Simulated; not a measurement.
TlI built on the CsCl prototype (r2SCAN geometry), in the program:

```cif
data_structure
_symmetry_space_group_name_H-M 'Pm-3m'
_symmetry_Int_Tables_number 221
_cell_length_a 4.2441
_cell_length_b 4.2441
_cell_length_c 4.2441
_cell_angle_alpha 90.000
_cell_angle_beta 90.000
_cell_angle_gamma 90.000
_cell_volume 76.45
loop_
_atom_site_label
_atom_site_type_symbol
_atom_site_symmetry_multiplicity
_atom_site_Wyckoff_symbol
_atom_site_fract_x
_atom_site_fract_y
_atom_site_fract_z
_atom_site_occupancy
Tl1 Tl 1 a 0.00000 0.00000 0.00000 1
I1 I 1 b 0.50000 0.50000 0.50000 1
```

G0W0@r2SCAN with 287 empty bands, a screening cutoff of 140 eV and a 4×4×4 mesh (PAW, contour deformation) gives 2.972 eV over the mesh points, from an r2SCAN gap of 2.157 eV; it sums over 302 bands with 257 plane waves in the screening and a wave cutoff of 500 eV. No extrapolation in bands, cutoff or mesh was made for G0W0. Spin-unpolarised throughout; all numbers are computed.

(1) Another run gave a Kohn-Sham gap of 2.157 eV and a G0W0 gap of 3.052 eV, summing over 543 bands with 515 plane waves in the screening and a wave cutoff of 500 eV. What was changed?

(2) Estimate the gap with starting point LDA.

(3) Estimate the gap with frequency model Godby-Needs pole.

## Answers

(1) Empty bands 528, screening cutoff 210 eV. The counts of bands and plane waves show it.

(2) 2.655 eV (-0.317 eV), from a Kohn-Sham gap of 1.695 eV.

(3) 2.920 eV (-0.052 eV), from a Kohn-Sham gap of 2.157 eV.

Spin-orbit coupling is left out; in compounds of Pb, Bi, Tl or Hg it can lower a gap by up to about 1 eV, split its edges or invert the bands.

With a shallow d shell on the cation, G0W0 converges slowly in bands and cutoff, so these values are in doubt.

Time and hardware: 4 timed runs behind this (inputs of 2 atoms) took 57 s to 5.6 min of wall time each, on 2 threads of Arm Neoverse V2. Launch command: `dft run input.yaml --threads 2 --pin off --max-ram 3686MiB --backend cpu --events-out ev --progress --plain --runs-dir out`. The hosts were shared, so the times are rough. The program was a development build.
